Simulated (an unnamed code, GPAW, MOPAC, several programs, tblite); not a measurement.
# Many methods on one cell: SiSnHF (chair-type functionalised monolayer)

SiSnHF (chair-type functionalised monolayer), relaxed with r2SCAN in the unnamed code, was computed with several methods. In-plane lattice: a = 4.353 Å, b = 4.353 Å, γ = 120.0°; thickness between the outer nuclei 4.09 Å. Si has 1 H at 1.50 Å and 3 Sn at 2.60 Å; Sn has 1 F at 1.92 Å and 3 Si at 2.60 Å; H has 1 Si at 1.50 Å and 6 H at 4.35 Å; F has 1 Sn at 1.92 Å. Simulation only: spin-unpolarised, and no claim that this is the phase found in nature.

```cif
data_structure
_symmetry_space_group_name_H-M 'P 1'
_symmetry_Int_Tables_number 1
_cell_length_a 4.3533
_cell_length_b 4.3533
_cell_length_c 31.8055
_cell_angle_alpha 90.000
_cell_angle_beta 90.000
_cell_angle_gamma 120.000
_cell_volume 521.99
loop_
_atom_site_label
_atom_site_type_symbol
_atom_site_fract_x
_atom_site_fract_y
_atom_site_fract_z
_atom_site_occupancy
Si1 Si 0.33333 0.66667 0.32525 1
Sn1 Sn 0.66667 0.33333 0.30410 1
H1 H 0.33333 0.66667 0.37236 1
F1 F 0.66667 0.33333 0.24383 1
```
Two periodic directions, a and b.

Gaps and times are for a single point on this cell. Times are rough, from shared hosts (Arm Neoverse V1), and each method has its own mesh and cell size. A dagger marks a closed or tiny gap in a crystal that DFT finds insulating: a failure of the method or a wrong SCF state. PM6 (MOPAC): levels, charges or heat of formation failed a check of plausibility, so no values are given. PM6 (MOPAC), PM7 (MOPAC), GFN1-xTB (tblite), GFN2-xTB (tblite) treat a cluster of cells at its zone centre, which samples few k points: where these miss a band edge, the gap comes out too large for that reason alone. Gaps from k meshes are read at a limited set of points (mesh, symmetry points, PBE's band edges), so each method's own least gap may be somewhat smaller. xTB and the PM methods were fitted mostly to molecules, and can miss a solid's gap by electronvolts. Minimal bases can be far off for gaps. GLLB-SC's gap includes the derivative discontinuity. d marks a direct gap, i an indirect one (no mark: not told apart).

| method | kind | gap (eV) | atoms computed | processor time |
| --- | --- | --- | --- | --- |
| PM7 (MOPAC) | semi-empirical | 8.09 | 36 | – |
| GFN1-xTB (tblite) | tight binding | 0.14† | 36 | – |
| PM6 (MOPAC) | semi-empirical | – | 36 | – |
| GFN2-xTB (tblite) | tight binding | 0.00† | 36 | – |
| light PBE (260 eV and a coarse mesh) | light plane-wave | 0.93 d | 4 | 5.6 s |
| PBE/single zeta (GPAW) | small basis | 0.88 d | 4 | – |
| PBE | semilocal | 0.95 d | 4 | 30 s |
| r2SCAN | semilocal | 1.21 d | 4 | 66 s |
| GLLB-SC (GPAW) | model potential | 1.84 | 4 | – |

Against r2SCAN (1.21 eV) and with closed or daggered gaps left aside, the nearest gap at the points sampled is that of PBE (-0.26 eV) and the farthest that of PM7 (MOPAC) (+6.88 eV). r2SCAN is only a yardstick of convenience: semilocal gaps usually lie below measured ones, which GLLB-SC and hybrids aim to mend.

No spin-orbit coupling is included; it can move band edges with weight on the heavy atoms by tenths of an eV.
